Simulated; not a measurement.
Recipe of this trial structure of Nb2B3: random cell by space group and Wyckoff sites (P4mm, No. 99). Lengths were set from tabulated atomic sizes, so they are only a guess.

```xyz
5
Lattice="2.9823 0.0000 0.0000 0.0000 2.9823 0.0000 0.0000 0.0000 6.1467" Properties=species:S:1:pos:R:3 pbc="T T T"
Nb    1.4912    0.0000    2.9125
Nb    0.0000    1.4912    2.9125
B     1.4912    0.0000    5.1848
B     0.0000    1.4912    5.1848
B     0.0000    0.0000    5.9767
```

Theory: DFT PBE, scalar-relativistic, plane waves, PAW. Cutoff 420 eV, Gaussian smearing, Γ-centred meshes. Cell and atoms relax first on a coarse mesh and then on a finer one. In between, the cell is made exact in the group found at 0.06 Å. In metals the finer mesh still leaves noise of several meV/atom or more. The steps can't lower the symmetry of their start. No spin polarisation in the relaxation; trial moments died out in a coarse test.

A guess keeps its type if space group and coordination stay and the shape of the cell changes little (axis ratios within about 15 %, angles within 6°); the volume may change.

**Question.** Does it keep its structure type, or change into something else?

**Answer.** It doesn't keep its type. The symmetry stays P4mm (No. 99). The volume per atom grows by 15.2 %, from 10.9 to 12.6 Å³. The shortest distance goes from 1.69 Å (B–B) to 1.93 Å (B–B). The ratio c/a of the conventional cell changes by a factor of 0.61. Counting neighbours within 15 % of an atom's shortest distance, the start has B 2/4, Nb 5 and the end B 2/4, Nb 8. In detail, at the end Nb has 2 B at 2.30–2.34 Å, 2 B at 2.54 Å and 4 Nb at 2.61 Å; B on a site of symmetry 2mm has 2 B at 1.93 Å and 2 Nb at 2.30–2.34 Å; B on a site of symmetry 4mm has 4 B at 1.93 Å and 4 Nb at 2.54 Å.

```yaml
crystal:
  lattice:
    - [3.68560, 0.00000, 0.00000]
    - [0.00000, 3.68560, 0.00000]
    - [0.00000, 0.00000, 4.63766]
  atoms:
    - { symbol: Nb, position: [0.50000, 0.00000, 0.39851] }
    - { symbol: Nb, position: [0.00000, 0.50000, 0.39851] }
    - { symbol: B, position: [0.50000, 0.00000, 0.89460] }
    - { symbol: B, position: [0.00000, 0.50000, 0.89460] }
    - { symbol: B, position: [0.00000, 0.00000, 0.02081] }
```

Formation energies are uncorrected and refer to the elements' standard structures at the same level.

**Question.** At what energy does it end?

**Answer.** +0.99 eV/atom. The separate elements lie lower, so it is unstable against them.

The last run used a 10×10×8 mesh (in the run's order of axes) for its 5-atom cell and Gaussian smearing of 0.10 eV. Symmetry constrained the relaxation, so the result can be a saddle point. Another cell of Nb2B3 relaxed alike, in Amm2, lies 1.15 eV/atom lower, so this cell isn't the stable form at this level.

In counts of neighbours, a slash parts the counts of unlike sites.

Wall times with 5 atoms in the input, where recorded: PBE single point (2 runs), 3.5 to 15 s each; PBE cell relaxation (3 runs), 53 s to 4.2 min each. They ran on one thread of AMD EPYC 7R43 (Zen 3). Launch command: `dft run input.yaml --threads 1 --pin off --max-ram 2560MiB --backend cpu --events-out ev --progress --plain --runs-dir out`. This isn't a like-for-like benchmark. The hosts were shared, so the times are rough. The program was a development build.
